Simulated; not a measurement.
# WO3: the cost of one run

Method: DFT, PBE, plane-wave PAW, default files, scalar-relativistic.

## Step 1: The structure to begin with

It takes space group P6/mmm (No. 191, hexagonal). The conventional cell has a = 7.298 Å, b = 7.298 Å, c = 3.899 Å, α = 90.00°, β = 90.00°, γ = 120.00°. W (site symmetry mmm) is surrounded by 6 O at 1.89 to 1.95 Å. Around O (site symmetry mmm) lie 2 W at 1.95 Å. O (site symmetry mm2) is surrounded by 2 W at 1.89 Å.

Coordinates:

```
CELL_PARAMETERS angstrom
7.29800 0.00000 0.00000
-3.64900 6.32025 0.00000
0.00000 0.00000 3.89900
ATOMIC_POSITIONS crystal
W 0.50000 0.00000 0.00000
W 0.50000 0.50000 0.00000
W 0.00000 0.50000 0.00000
O 0.50000 0.00000 0.50000
O 0.50000 0.50000 0.50000
O 0.00000 0.50000 0.50000
O 0.21157 0.42313 0.00000
O 0.78843 0.21157 0.00000
O 0.57687 0.78843 0.00000
O 0.78843 0.57687 0.00000
O 0.21157 0.78843 0.00000
O 0.42313 0.21157 0.00000
```

The earlier run gave: gap on the mesh 0.63 eV, largest force 0.002 eV/Å, pressure 3.0 GPa.

Like atoms gathered into sites:

```tsv
site	atoms	first shell	V_zz (10²¹ V/m²)	η	C_Q (MHz)
W	1, 2, 3	6 O at 1.89–1.95 Å	18.84	0.51	–
O4	4, 5, 6	2 W at 1.95 Å, angle 180°	4.43	0.02	-2.74 (¹⁷O)
O7	7, 8, 9, 10, …	2 W at 1.89 Å, angle 150°	2.00	0.14	-1.23 (¹⁷O)
```

V_zz is the principal component of the electric field gradient with the largest magnitude, η = (V_xx − V_yy)/V_zz and C_Q = eQV_zz/h. Nuclear quadrupole moments: year-2017 set (Pyykkö). A dash under C_Q marks elements without a common quadrupolar isotope.

## Step 2: Atom 7 (O) moved by 0.15 Å

File input.yaml:

```yaml
crystal:
  lattice:
    - [7.298, 0.0, 0.0]
    - [-3.649, 6.3202533968, 0.0]
    - [0.0, 0.0, 3.899]
  atoms:
    - { symbol: W, position: [0.5, 0.0, 0.0] }
    - { symbol: W, position: [0.5, 0.5, 0.0] }
    - { symbol: W, position: [0.0, 0.5, 0.0] }
    - { symbol: O, position: [0.5, 0.0, 0.5] }
    - { symbol: O, position: [0.5, 0.5, 0.5] }
    - { symbol: O, position: [0.0, 0.5, 0.5] }
    - { symbol: O, position: [0.2321202047, 0.4231332567, 0.0] }
    - { symbol: O, position: [0.7884333716, 0.2115666284, 0.0] }
    - { symbol: O, position: [0.5768667433, 0.7884333716, 0.0] }
    - { symbol: O, position: [0.7884333716, 0.5768667433, 0.0] }
    - { symbol: O, position: [0.2115666284, 0.7884333716, 0.0] }
    - { symbol: O, position: [0.4231332567, 0.2115666284, 0.0] }
kpoints:
  mp_grid: { grid: [4, 4, 6] }
scf:
  occupations: { method: fermi_dirac, width: 0.02 }
hamiltonian:
  xc: pbe
  pseudopotentials: { kind: paw }
output:
  forces: true
  stress: true
  populations: true
  efg: { quadrupole_moments_barn: { O: -0.02558 }, contact_densities: true }
```

Launch:

```bash
> dft run input.yaml --threads 1 --pin off --max-ram 2560MiB --backend cpu --events-out ev --progress --plain --runs-dir out
```

Q: Estimate wall time and peak memory on 1 thread of Arm Neoverse V2, shared host.

About 56 s, with a peak of 0.57 GiB.
